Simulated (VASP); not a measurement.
Wanted: the native input for a VASP 6.6.1 run.

```yaml
Task: single point
Functional: r2SCAN
Dispersion: rVV10
Potentials_or_basis: VASP PAW PBE potentials, release 64 (Si, H)
Cutoff: 400 eV
k_mesh: 1 × 1 × 1
Occupations: gaussian, width 0.05 eV
Spin: no spin polarisation
Further_INCAR_settings: LREAL = Auto; ALGO = Normal; EDIFF = 1e-06; NBANDS = 148; ISYM = 0
```

The structure of Si49H20 lies in POSCAR:

```
Si49H20                                 
1.0
    7.6805938572      7.6805938572      0.0000000000
   -7.6805938572      7.6805938572      0.0000000000
    0.0000000000      0.0000000000     23.4276500000
  Si              H             
    49    20
Selective dynamics
Direct
     0.6850383162351646    0.3150121100616958    0.4099184903561716   T   T   T
     0.8140858875300054    0.6823086022737935    0.4098333697256737   T   T   T
     0.0494579217264830    0.9506344573004785    0.4285072289814042   T   T   T
     0.3177077541478847    0.1859614263239600    0.4098209525643136   T   T   T
     0.9631238789279460    0.5402076259802737    0.4383994230680227   T   T   T
     0.2057066128554372    0.7942369069222830    0.4273967363389163   T   T   T
     0.4597981515485700    0.0369554547060628    0.4383272627246087   T   T   T
     0.5389904754004283    0.4610299093303857    0.4399428077067521   T   T   T
     0.8743012328156221    0.3902774318667031    0.3774048334298380   T   T   T
     0.8831985692961143    0.8717358700016370    0.3755862260771664   T   T   T
     0.1282924227959748    0.1168464009728530    0.3755800348496453   T   T   T
     0.3878936280047410    0.3768071032653761    0.3780231260417315   T   T   T
     0.1131154792493718    0.6304396827122768    0.3770919201385674   T   T   T
     0.3695900032899231    0.8867840455152204    0.3771071702215235   T   T   T
     0.6097492491515528    0.1257640802307825    0.3773673376183156   T   T   T
     0.6232412372371814    0.6121238054794289    0.3780188389990130   T   T   T
     0.9983280449229055    0.2521941363510263    0.3240114715347736   T   T   T
     0.0023386076359852    0.7497614645808282    0.3120357713165117   T   T   T
     0.2502732285722248    0.9976363321600326    0.3120559063435793   T   T   T
     0.4983677779267197    0.2511418994891994    0.3124611621220911   T   T   T
     0.2487757619707661    0.5012546955571765    0.3252060576477946   T   T   T
     0.4987965808827622    0.7512172259760598    0.3251933615368413   T   T   T
     0.7478445398857617    0.0016963711003242    0.3240085433874851   T   T   T
     0.7489156610575569    0.5016242115245958    0.3124694482844159   T   T   T
     0.8727112613270026    0.1273186857372976    0.2645097818301776   T   T   T
     0.8759707409799781    0.6250413272522237    0.2568154793480314   T   T   T
     0.1236799861894865    0.8763339278840362    0.2556473652526796   T   T   T
     0.3749608366264247    0.1240243641019225    0.2568236130069134   T   T   T
     0.1263165082725369    0.3746383250561441    0.2646394500152262   T   T   T
     0.3730430709087373    0.6269630922829715    0.2651557682279992   T   T   T
     0.6253896789523351    0.8737048184015169    0.2646379419020938   T   T   T
     0.6226157365470124    0.3774220198236460    0.2565890506002586   T   T   T
     0.7503273738067093    0.2496808988351516    0.2025667072571160   T   T   T
     0.7482703985707823    0.7518764994740745    0.2025712220572908   T   T   T
     0.9956452185061061    0.0043638866558223    0.2025021758550078   T   T   T
     0.2481264027174253    0.2517251821899247    0.2025737412459277   T   T   T
     0.0029472461078120    0.4973599491335122    0.2028086257184347   T   T   T
     0.2514415875868153    0.7485581413153970    0.2022935791487515   T   T   T
     0.5026418868546390    0.9970600872451719    0.2028099566450843   T   T   T
     0.4954383358492415    0.5045680675757545    0.2026988497114668   T   T   T
     0.8750000000000000    0.3750000000000000    0.1455075519999980   F   F   F
     0.8750000000000000    0.8750000000000000    0.1455075519999980   F   F   F
     0.1250000000000000    0.1250000000000000    0.1455075519999980   F   F   F
     0.3750000000000000    0.3750000000000000    0.1455075519999980   F   F   F
     0.1250000000000000    0.6250000000000000    0.1455075519999980   F   F   F
     0.3750000000000000    0.8750000000000000    0.1455075519999980   F   F   F
     0.6250000000000000    0.1250000000000000    0.1455075519999980   F   F   F
     0.6250000000000000    0.6250000000000000    0.1455075519999980   F   F   F
     0.2550010235874236    0.7446273975958836    0.5223667086915713   T   T   T
     0.9516281893000027    0.2983718106999973    0.1067115139999970   F   F   F
     0.7983718106999973    0.4516281893000027    0.1067115139999970   F   F   F
     0.9516281893000027    0.7983718106999973    0.1067115139999970   F   F   F
     0.7983718106999973    0.9516281893000027    0.1067115139999970   F   F   F
     0.2016281893000027    0.0483718106999973    0.1067115139999970   F   F   F
     0.0483718106999973    0.2016281893000027    0.1067115139999970   F   F   F
     0.4516281893000027    0.2983718106999973    0.1067115139999970   F   F   F
     0.2983718106999973    0.4516281893000027    0.1067115139999970   F   F   F
     0.2016281893000027    0.5483718106999973    0.1067115139999970   F   F   F
     0.0483718106999973    0.7016281893000027    0.1067115139999970   F   F   F
     0.4516281893000027    0.7983718106999973    0.1067115139999970   F   F   F
     0.2983718106999973    0.9516281893000027    0.1067115139999970   F   F   F
     0.7016281893000027    0.0483718106999973    0.1067115139999970   F   F   F
     0.5483718106999973    0.2016281893000027    0.1067115139999970   F   F   F
     0.7016281893000027    0.5483718106999973    0.1067115139999970   F   F   F
     0.5483718106999973    0.7016281893000027    0.1067115139999970   F   F   F
     0.3854560560986923    0.7799851084735716    0.5344095311556480   T   T   T
     0.1726207147695842    0.8119150971005193    0.5628575143623769   T   T   T
     0.2398815561407227    0.6092858544176868    0.5315903231516559   T   T   T
     0.0124524336931182    0.9876206492621189    0.4878064830548777   T   T   T
```

The cell was built by a generator and needn't be a form met in nature.

These files were run (other wordings do the same):

INCAR

```
SYSTEM = Si49H20
PREC     = Accurate       ! precision mode
ENCUT    = 400            ! plane-wave cutoff, eV
EDIFF    = 1E-6           ! SCF threshold, eV
ISMEAR   = 0              ! smearing method
SIGMA    = 0.05           ! smearing width, eV
LREAL    = Auto         
LASPH    = .True.         ! aspherical terms in the spheres
NELM     = 60             ! most SCF steps
ALGO     = Normal         ! electronic algorithm
ISIF     = 2              ! what is computed and relaxed
LWAVE    = .False.        ! write WAVECAR
LCHARG   = .False.        ! write CHGCAR
METAGGA  = R2SCAN         ! meta-GGA
LMIXTAU  = .True.       
LUSE_VDW = .True.       
IVDW_NL  = 2            
BPARAM   = 11.95        
CPARAM   = 0.0093       
NBANDS   = 148            ! bands
ISYM     = 0            
LUSENCCL = .False.
```

KPOINTS

```
regular mesh
0
Gamma
  1 1 1
  0 0 0
```

Potentials or basis: VASP PAW PBE potentials, release 64 (Si, H).

Launch:

```bash
$ cat potpaw_PBE.64/Si/POTCAR potpaw_PBE.64/H/POTCAR > POTCAR
$ mpirun -np 1 vasp_gam > vasp.out
```

It gave:

```
Largest force          : 0.477 eV/Å
Band gap on the k mesh : 0.63 eV, direct
```

Caveat: the PAW data sets were made with another functional, which shifts forces and pressure a little.

It took 17 min on 1 × NVIDIA H100 80GB with 1 thread of AMD EPYC 7R13 Processor (Zen 3) (shared host), peak memory 2.2 GiB.
